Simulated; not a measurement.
# HfN: a two-dimensional sheet

It was reached by relaxing an invented guess, and it needn't be the stable form of this composition.

All numbers below come from DFT PBE, scalar-relativistic, plane waves, PAW. Plane waves to 420 eV, a k mesh through Γ of 18×18×1 on the computed 2-atom cell and Gaussian smearing (0.10 eV); no spin polarisation.

This is a two-dimensional sheet: the third axis spans vacuum and isn't periodic.

```
Hf N
1.0
     3.52970    0.00000    0.00000
    -1.76485    3.05681    0.00000
     0.00000    0.00000   23.80000
Hf N
1 1
Direct
  0.00000 0.00000 0.29412
  0.33333 0.66667 0.29412
```

The zero of energy is the elements' standard structures at the same level (N₂ as a molecule); no fitted shifts are applied.

```
Layer group                                       : p-6m2 (No. 78)
In-plane cell                                     : a = 3.530 Å, b = 3.530 Å, γ = 120.0°
Area per atom                                     : 5.39 Å²
Thickness between the outermost nuclei            : 0.00 Å
Energy over the elements                          : −0.48 eV/atom
Band gap over mesh and path                       : none (metal or semimetal)
Density of states at the Fermi level              : 1.5 states/eV per cell
Löwdin character within 0.5 eV of the Fermi level : Hf 5d 77 %, Hf 6s 19 %
Bader charges (e)                                 : Hf1 1.87, N2 -1.87
```

Levels along Γ–M–K–Γ, in eV from the Fermi level, sorted by energy at each point. Points in fractions of the primitive reciprocal vectors: Γ (0.000 0.000 0.000), M (0.500 0.000 0.000), K (0.333 0.333 0.000).
```
point  k (1/Å, with 2π)  band 13  band 14  band 15  band 16  band 17  band 18  band 19
    Γ             0.000    -5.57    -5.57    -3.57    -1.26     2.12     2.37     2.37
    -             0.147    -5.62    -5.49    -3.61    -1.18     2.14     2.33     2.47
    -             0.294    -5.74    -5.23    -3.73    -0.97     2.21     2.23     2.71
    -             0.441    -5.82    -4.84    -3.89    -0.66     2.08     2.29     3.05
    -             0.587    -5.79    -4.35    -4.05    -0.30     1.93     2.31     3.52
    -             0.734    -5.64    -4.18    -3.85     0.05     1.80     2.28     2.55
    -             0.881    -5.45    -4.27    -3.45     0.34     1.67     1.71     2.22
    M             1.028    -5.36    -4.30    -3.29     0.46     1.32     1.68     2.20
    -             1.113    -5.34    -4.30    -3.28     0.46     1.24     1.42     2.49
    -             1.197    -5.30    -4.29    -3.25     0.44     1.04     1.04     2.96
    -             1.282    -5.24    -4.27    -3.22     0.35     0.70     0.85     3.44
    -             1.367    -5.15    -4.25    -3.20     0.15     0.41     0.78     3.90
    -             1.452    -5.04    -4.24    -3.19    -0.07     0.21     0.78     4.31
    -             1.536    -4.95    -4.23    -3.21    -0.23     0.08     0.79     4.60
    K             1.621    -4.90    -4.23    -3.22    -0.29     0.04     0.80     4.70
    -             1.791    -5.08    -4.23    -3.22    -0.03     0.19     0.77     4.47
    -             1.960    -5.43    -4.20    -3.47     0.24     0.59     1.21     3.99
    -             2.130    -5.72    -4.11    -4.00    -0.08     1.11     2.62     3.36
    -             2.299    -5.83    -4.60    -3.96    -0.50     1.63     2.78     3.20
    -             2.469    -5.77    -5.12    -3.77    -0.88     2.02     2.40     2.80
    -             2.638    -5.64    -5.46    -3.63    -1.16     2.14     2.32     2.50
    Γ             2.808    -5.57    -5.57    -3.57    -1.26     2.12     2.37     2.37
```

The last run used an 18×18×1 mesh for its 2-atom cell and Gaussian smearing of 0.10 eV. These runs have no spin–orbit coupling, which can matter for Hf. The cell is a metal run without spin; a magnetic state may lie lower.

Cost: one of the runs behind this, the PBE single point (2 atoms in its input), took 1.7 min of wall time on one thread of AMD EPYC 7R43 (Zen 3), with a peak memory of 0.61 GiB. The command was `dft run input.yaml --threads 1 --pin off --max-ram 2048MiB --backend cpu --events-out ev --progress --plain --runs-dir out`. The host was shared, and the program was a development build.
